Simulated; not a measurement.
## The perfect armchair BP nanoribbon (N = 9, H edges)

Aim: is the armchair BP nanoribbon (N = 9, H edges) a metal or a semiconductor?

Calculated with an electronic-structure code; DFT PBE, plane waves, PAW; relaxation of a wire's period, in the first sound run; inputs show where later runs differ.

This is a report of a sequence of runs, with most program output left out.

### Step 1. The starting structure

The cell holds 22 atoms: 9 B, 9 P and 4 H. Its edges and angles: a = 22.277 Å, b = 7.000 Å, c = 5.580 Å, α = 90.0°, β = 90.0°, γ = 90.0°. Vacuum lies along a and b. The structure's axis is c.

### Step 2. The relaxed wire

Band widths follow the bond lengths, so the wire is relaxed first. The atoms and the third cell vector are free; the box across stays fixed as vacuum. A Fermi-Dirac smearing is set since the result may be a metal. The pressure printed is a third of the stress's trace over the whole box, vacuum included; only the stress along the axis is relaxed.

Input file input.yaml:

```yaml
crystal:
  lattice:
    - [22.277, 0.0, 0.0]
    - [0.0, 7.0, 0.0]
    - [0.0, 0.0, 5.58]
  atoms:
    - { symbol: B, position: [0.210760653, 0.5, 0.0] }
    - { symbol: B, position: [0.355376826, 0.5, 0.0] }
    - { symbol: B, position: [0.499993, 0.5, 0.0] }
    - { symbol: B, position: [0.644609174, 0.5, 0.0] }
    - { symbol: B, position: [0.789225347, 0.5, 0.0] }
    - { symbol: P, position: [0.210760653, 0.5, 0.333333333] }
    - { symbol: P, position: [0.355376826, 0.5, 0.333333333] }
    - { symbol: P, position: [0.499993, 0.5, 0.333333333] }
    - { symbol: P, position: [0.644609174, 0.5, 0.333333333] }
    - { symbol: P, position: [0.789225347, 0.5, 0.333333333] }
    - { symbol: H, position: [0.157112717, 0.5, 0.456989247] }
    - { symbol: H, position: [0.842873283, 0.5, 0.456989247] }
    - { symbol: B, position: [0.283068739, 0.5, 0.5] }
    - { symbol: B, position: [0.427684913, 0.5, 0.5] }
    - { symbol: B, position: [0.572301087, 0.5, 0.5] }
    - { symbol: B, position: [0.716917261, 0.5, 0.5] }
    - { symbol: P, position: [0.283068739, 0.5, 0.833333333] }
    - { symbol: P, position: [0.427684913, 0.5, 0.833333333] }
    - { symbol: P, position: [0.572301087, 0.5, 0.833333333] }
    - { symbol: P, position: [0.716917261, 0.5, 0.833333333] }
    - { symbol: H, position: [0.16605404, 0.5, 0.896953405] }
    - { symbol: H, position: [0.83393196, 0.5, 0.896953405] }
kpoints:
  mp_grid: { grid: [1, 1, 15] }
scf:
  occupations: { method: fermi_dirac, width: 0.05 }
hamiltonian:
  xc: pbe
relax:
  cell: { fix: [a, b, alpha, beta, gamma] }
  max_steps: 45
  f_tol: 0.03
```

On the command line:

```sh
$ dft run input.yaml --threads 4 --pin off --max-ram 16384MiB --backend cpu --events-out ev --progress --plain --runs-dir out
```

Wall time 55 s (4 threads of Arm Neoverse V1, shared host); peak memory 1.4 GiB.

Relaxation path:

```
step  energy less that of the first step (eV)  largest force component (eV/Å)  pressure (GPa)  volume (Å³)
   1                                   0.0000                          1.3625           -0.06       870.14
   2                                  -0.1624                          0.5463           -0.01       871.45
   3                                  -0.1857                          0.0389            0.11       870.07
   4                                  -0.1859                          0.0036            0.11       870.16
  5*                                  -0.1859                          0.0036            0.11       870.16
```

Relaxation steps marked * repeat the geometry before them on a plane-wave basis chosen anew for their cell, so energy and pressure can jump there.

The run keeps the 4 symmetry operations that it works with, so distortions that break them were not tested.

```
cell as run  before  after  change
      c (Å)   5.580  5.580  +0.0 %
```

The atoms that moved most (Å, along periodic axes as changes of fractional coordinates times the final cell, across vacuum about the mean position):

```
atom      dx     dy      dz  length
  P6   0.084  0.000  -0.050   0.098
 P10  -0.084  0.000  -0.050   0.098
 H12  -0.064  0.000  -0.026   0.069
 H11   0.064  0.000  -0.026   0.069
 H21  -0.042  0.000   0.000   0.042
 H22   0.042  0.000   0.000   0.042
 B13   0.022  0.000   0.014   0.026
 B16  -0.022  0.000   0.014   0.026
```

Final coordinates:

```cif
data_structure
_symmetry_space_group_name_H-M 'P 1'
_symmetry_Int_Tables_number 1
_cell_length_a 22.2770
_cell_length_b 7.0000
_cell_length_c 5.5802
_cell_angle_alpha 90.000
_cell_angle_beta 90.000
_cell_angle_gamma 90.000
_cell_volume 870.16
loop_
_atom_site_label
_atom_site_type_symbol
_atom_site_fract_x
_atom_site_fract_y
_atom_site_fract_z
_atom_site_occupancy
B1 B 0.21127 0.50000 0.99954 1
B2 B 0.35566 0.50000 0.00143 1
B3 B 0.49999 0.50000 0.00181 1
B4 B 0.64433 0.50000 0.00143 1
B5 B 0.78872 0.50000 0.99954 1
P6 P 0.21452 0.50000 0.32431 1
P7 P 0.35590 0.50000 0.33457 1
P8 P 0.49999 0.50000 0.33534 1
P9 P 0.64409 0.50000 0.33457 1
P10 P 0.78547 0.50000 0.32431 1
H11 H 0.15997 0.50000 0.45240 1
H12 H 0.84002 0.50000 0.45240 1
B13 B 0.28406 0.50000 0.50251 1
B14 B 0.42802 0.50000 0.50233 1
B15 B 0.57197 0.50000 0.50233 1
B16 B 0.71593 0.50000 0.50251 1
P17 P 0.28346 0.50000 0.83632 1
P18 P 0.42796 0.50000 0.83498 1
P19 P 0.57202 0.50000 0.83498 1
P20 P 0.71652 0.50000 0.83632 1
H21 H 0.16417 0.50000 0.89698 1
H22 H 0.83582 0.50000 0.89698 1
```

Numbers from this step:

- cell length along the wire: 5.580 Å

The cell's length comes to 5.580 Å with spin left out.

### Step 3. Bands of the perfect wire

This step: DFT PBE, plane waves, PAW; bands of a perfect wire.

At the relaxed period the bands are computed along the axis; those that cross an energy going forward count the channels that a perfect wire would open there.

Input file input.yaml:

```yaml
crystal:
  lattice:
    - [22.277, 0.0, 0.0]
    - [0.0, 7.0, 0.0]
    - [0.0, 0.0, 5.5801529888]
  atoms:
    - { symbol: B, position: [0.211267108, 0.5, 0.99953617] }
    - { symbol: B, position: [0.355659873, 0.5, 0.001434903] }
    - { symbol: B, position: [0.499993, 0.5, 0.001812346] }
    - { symbol: B, position: [0.644326127, 0.5, 0.001434903] }
    - { symbol: B, position: [0.788718892, 0.5, 0.99953617] }
    - { symbol: P, position: [0.214518842, 0.5, 0.324306935] }
    - { symbol: P, position: [0.355900277, 0.5, 0.334572732] }
    - { symbol: P, position: [0.499993, 0.5, 0.335341112] }
    - { symbol: P, position: [0.644085723, 0.5, 0.334572732] }
    - { symbol: P, position: [0.785467158, 0.5, 0.324306935] }
    - { symbol: H, position: [0.15996652, 0.5, 0.452397109] }
    - { symbol: H, position: [0.84001948, 0.5, 0.452397109] }
    - { symbol: B, position: [0.284055392, 0.5, 0.502509829] }
    - { symbol: B, position: [0.428017531, 0.5, 0.502330179] }
    - { symbol: B, position: [0.571968469, 0.5, 0.502330179] }
    - { symbol: B, position: [0.715930608, 0.5, 0.502509829] }
    - { symbol: P, position: [0.283462369, 0.5, 0.836318681] }
    - { symbol: P, position: [0.427963917, 0.5, 0.834980596] }
    - { symbol: P, position: [0.572022083, 0.5, 0.834980596] }
    - { symbol: P, position: [0.716523631, 0.5, 0.836318681] }
    - { symbol: H, position: [0.164168115, 0.5, 0.896978787] }
    - { symbol: H, position: [0.835817885, 0.5, 0.896978787] }
kpoints:
  mp_grid: { grid: [1, 1, 15] }
  band_path: { path: ["Γ", Z], npoints: 90 }
scf:
  occupations: { method: fermi_dirac, width: 0.05 }
hamiltonian:
  xc: pbe
output:
  dos: { e_range: [-5, 4] }
  write_potential: true
  write_density: true
  volumetric_format: npy
```

Wall time 2 min (4 threads); peak memory 2.9 GiB.

This step gave:

```
band gap : 1.060 eV
```

The electronic bands at the labelled points (eV, zero at the Fermi level):

```
  point  band 35  band 36  band 37  band 38  band 39  band 40  band 41  band 42
      Γ    -1.37    -1.01    -0.82    -0.53     0.53     0.84     0.91     1.01
halfway    -1.94    -1.67    -1.45    -1.18     1.07     1.41     1.64     2.02
      Z    -2.46    -1.97    -1.82    -1.54     1.21     1.55     1.88     2.57
```

The gap is 1.06 eV, with spin left out.

The path shows a direct gap of 1.06 eV (valence top at Γ, conduction bottom at Γ).

### Step 4. At a strained period, period over the relaxed period 0.96, k-mesh 1×1×12

This step: DFT PBE, plane waves, PAW; relaxation at a fixed period.

The period is set to 0.96 times the relaxed one and the atoms relax within it: strain changes bond lengths and angles, which shifts the bands against each other. Against the first PBE run of this kind, the mesh along the wire has 12 points against 15.

The cell differs from the one that the last finished run ended in (c 5.580 → 5.357 Å).

Changes to input.yaml since step 3:

```diff
@@ -4,3 +4,3 @@
     - [0.0, 7.0, 0.0]
-    - [0.0, 0.0, 5.5801529888]
+    - [0.0, 0.0, 5.3569468693]
   atoms:
@@ -29,3 +29,3 @@
 kpoints:
-  mp_grid: { grid: [1, 1, 15] }
+  mp_grid: { grid: [1, 1, 12] }
   band_path: { path: ["Γ", Z], npoints: 90 }
@@ -35,6 +35,6 @@
   xc: pbe
+relax:
+  max_steps: 40
+  f_tol: 0.02
 output:
-  dos: { e_range: [-5, 4] }
-  write_potential: true
-  write_density: true
-  volumetric_format: npy
+  stress: true
```

Wall time 2.2 min (4 threads); peak memory 2.9 GiB; 8.6 min of CPU time.

Step by step:

```
step  energy less that of the first step (eV)  largest force component (eV/Å)
   1                                   0.0000                          1.0783
   2                                  -0.1613                          0.5356
   3                                  -0.2112                          0.0491
   4                                  -0.2115                          0.0133
```

Forces are held to the 4 operations that the run works with; a distortion that breaks them can't arise in this run.

The atoms that moved most (Å):

```
atom      dx     dy      dz  length
 H12   0.059  0.000   0.104   0.120
 H11  -0.059  0.000   0.104   0.120
 H21  -0.070  0.000  -0.096   0.119
 H22   0.070  0.000  -0.096   0.119
  B1  -0.098  0.000  -0.029   0.102
  B5   0.098  0.000  -0.029   0.102
 P10   0.094  0.000   0.022   0.096
  P6  -0.094  0.000   0.022   0.096
```

The relaxed structure:

```xyz
22
Lattice="22.2770 0.0000 0.0000 0.0000 7.0000 0.0000 0.0000 0.0000 5.3569" Properties=species:S:1:pos:R:3
B     4.6089    3.5000    5.3257
B     7.8830    3.5000   -0.0066
B    11.1383    3.5000   -0.0039
B    14.3937    3.5000   -0.0066
B    17.6678    3.5000    5.3257
P     4.6849    3.5000    1.7589
P     7.8903    3.5000    1.8067
P    11.1383    3.5000    1.8096
P    14.3864    3.5000    1.8067
P    17.5918    3.5000    1.7589
H     3.5049    3.5000    2.5278
H    18.7718    3.5000    2.5278
B     6.2696    3.5000    2.6745
B     9.5159    3.5000    2.6767
B    12.7608    3.5000    2.6767
B    16.0071    3.5000    2.6745
P     6.2545    3.5000    4.4964
P     9.5133    3.5000    4.4866
P    12.7634    3.5000    4.4866
P    16.0222    3.5000    4.4964
H     3.5869    3.5000    4.7095
H    18.6897    3.5000    4.7095
```

This step gave:

| Property | Result |
| --- | --- |
| band gap | 0.9537 eV |

Electronic bands along the path, in eV, zero at the Fermi level:

```
  point  band 35  band 36  band 37  band 38  band 39  band 40  band 41  band 42
      Γ    -1.23    -0.99    -0.87    -0.48     0.48     0.84     0.96     1.07
halfway    -1.94    -1.84    -1.49    -1.29     1.00     1.36     1.58     2.09
      Z    -2.59    -2.10    -1.96    -1.69     1.08     1.44     1.74     2.52
```

The gap is 0.954 eV, against 1.06 eV under PBE at the relaxed period.

### Step 5. Strain along the wire, period over the relaxed period 0.98, k-mesh 1×1×11

The period is set to 0.98 times the relaxed one and the atoms relax within it: strain changes bond lengths and angles, which shifts the bands against each other. Against the first PBE run of this kind, the mesh along the wire has 11 points against 15.

The cell differs from the one that the last finished run ended in (c 5.357 → 5.469 Å).

Changes to input.yaml since step 4:

```diff
@@ -4,3 +4,3 @@
     - [0.0, 7.0, 0.0]
-    - [0.0, 0.0, 5.3569468693]
+    - [0.0, 0.0, 5.468549929]
   atoms:
@@ -29,3 +29,3 @@
 kpoints:
-  mp_grid: { grid: [1, 1, 12] }
+  mp_grid: { grid: [1, 1, 11] }
   band_path: { path: ["Γ", Z], npoints: 90 }
```

Elapsed: 2.2 min, on 4 threads; peak memory 3 GiB.

Relaxation path:

```
step  energy less that of the first step (eV)  largest force component (eV/Å)
   1                                   0.0000                          0.4714
   2                                  -0.0369                          0.2371
   3                                  -0.0474                          0.0200
   4                                  -0.0474                          0.0203
   5                                  -0.0474                          0.0049
```

The run keeps the 4 symmetry operations that it works with, so distortions that break them were not tested.

The atoms that moved most (Å):

```
atom      dx     dy      dz  length
 H11  -0.028  0.000   0.054   0.061
 H12   0.028  0.000   0.054   0.061
 H21  -0.034  0.000  -0.049   0.060
 H22   0.034  0.000  -0.049   0.060
  B5   0.047  0.000  -0.014   0.050
  B1  -0.047  0.000  -0.014   0.050
 P10   0.046  0.000   0.011   0.047
  P6  -0.046  0.000   0.011   0.047
```

Final coordinates:

```xyz
22
Lattice="22.2770 0.0000 0.0000 0.0000 7.0000 0.0000 0.0000 0.0000 5.4685" Properties=species:S:1:pos:R:3
B     4.6589    3.5000    5.4516
B     7.9040    3.5000    0.0013
B    11.1383    3.5000    0.0034
B    14.3727    3.5000    0.0013
B    17.6178    3.5000    5.4516
P     4.7330    3.5000    1.7845
P     7.9103    3.5000    1.8363
P    11.1383    3.5000    1.8397
P    14.3664    3.5000    1.8363
P    17.5437    3.5000    1.7845
H     3.5358    3.5000    2.5278
H    18.7409    3.5000    2.5278
B     6.3002    3.5000    2.7397
B     9.5260    3.5000    2.7403
B    12.7507    3.5000    2.7403
B    15.9764    3.5000    2.7397
P     6.2860    3.5000    4.5813
P     9.5240    3.5000    4.5724
P    12.7527    3.5000    4.5724
P    15.9907    3.5000    4.5813
H     3.6236    3.5000    4.8559
H    18.6530    3.5000    4.8559
```

The electronic bands at the labelled points (eV, zero at the Fermi level):

```
  point  band 35  band 36  band 37  band 38  band 39  band 40  band 41  band 42
      Γ    -1.30    -0.96    -0.88    -0.50     0.50     0.84     0.93     1.04
halfway    -1.94    -1.75    -1.47    -1.24     1.03     1.39     1.61     2.06
      Z    -2.53    -2.04    -1.89    -1.61     1.15     1.50     1.81     2.57
```

The gap is 1.00 eV, against 1.06 eV under PBE at the relaxed period.

### Step 6. At a strained period, period over the relaxed period 1.02, k-mesh 1×1×11

The period is set to 1.02 times the relaxed one and the atoms relax within it: strain changes bond lengths and angles, which shifts the bands against each other. Against the first PBE run of this kind, the mesh along the wire has 11 points against 15.

The cell differs from the one that the last finished run ended in (c 5.469 → 5.692 Å).

Changes to input.yaml since step 5:

```diff
@@ -4,3 +4,3 @@
     - [0.0, 7.0, 0.0]
-    - [0.0, 0.0, 5.468549929]
+    - [0.0, 0.0, 5.6917560486]
   atoms:
```

Wall time 2.2 min (4 threads); peak memory 3.1 GiB; 8.7 min of CPU time.

Relaxation path:

```
step  energy less that of the first step (eV)  largest force component (eV/Å)
   1                                   0.0000                          0.3500
   2                                  -0.0302                          0.1781
   3                                  -0.0373                          0.0137
   4                                  -0.0373                          0.0135
```

The run keeps the 4 symmetry operations that it works with, so distortions that break them were not tested.

The atoms that moved most (Å):

```
atom      dx     dy      dz  length
 H22  -0.029  0.000   0.053   0.060
 H21   0.029  0.000   0.053   0.060
 H12  -0.024  0.000  -0.054   0.059
 H11   0.024  0.000  -0.054   0.059
  B1   0.043  0.000   0.015   0.046
  B5  -0.043  0.000   0.015   0.046
 P10  -0.041  0.000  -0.011   0.043
  P6   0.041  0.000  -0.011   0.043
```

Final coordinates:

```xyz
22
Lattice="22.2770 0.0000 0.0000 0.0000 7.0000 0.0000 0.0000 0.0000 5.6918" Properties=species:S:1:pos:R:3
B     4.7493    3.5000    5.7045
B     7.9386    3.5000    0.0130
B    11.1383    3.5000    0.0142
B    14.3380    3.5000    0.0130
B    17.5274    3.5000    5.7045
P     4.8201    3.5000    1.8350
P     7.9435    3.5000    1.8986
P    11.1383    3.5000    1.9028
P    14.3332    3.5000    1.8986
P    17.4566    3.5000    1.8350
H     3.5878    3.5000    2.5206
H    18.6889    3.5000    2.5206
B     6.3511    3.5000    2.8669
B     9.5426    3.5000    2.8638
B    12.7341    3.5000    2.8638
B    15.9256    3.5000    2.8669
P     6.3386    3.5000    4.7534
P     9.5417    3.5000    4.7467
P    12.7350    3.5000    4.7467
P    15.9381    3.5000    4.7534
H     3.6858    3.5000    5.1581
H    18.5909    3.5000    5.1581
```

The electronic bands at the labelled points (eV, zero at the Fermi level):

```
  point  band 35  band 36  band 37  band 38  band 39  band 40  band 41  band 42
      Γ    -1.43    -1.07    -0.76    -0.56     0.56     0.84     0.89     0.99
halfway    -1.94    -1.59    -1.42    -1.12     1.09     1.42     1.66     1.99
      Z    -2.40    -1.91    -1.74    -1.47     1.26     1.59     1.95     2.37
```

The gap is 1.12 eV, against 1.06 eV under PBE at the relaxed period.

(Part 1 of 2 ends here.)

[Logs are printed without paths, hosts, clocks, repeated set-up lines and the standing remarks that a program may print on its own settings, such as how far it seeks lower states.]

[Hosts, paths, dates, database ids (printed as entryN), source tags and the programs' standing remarks are cut or masked in the printed files.]
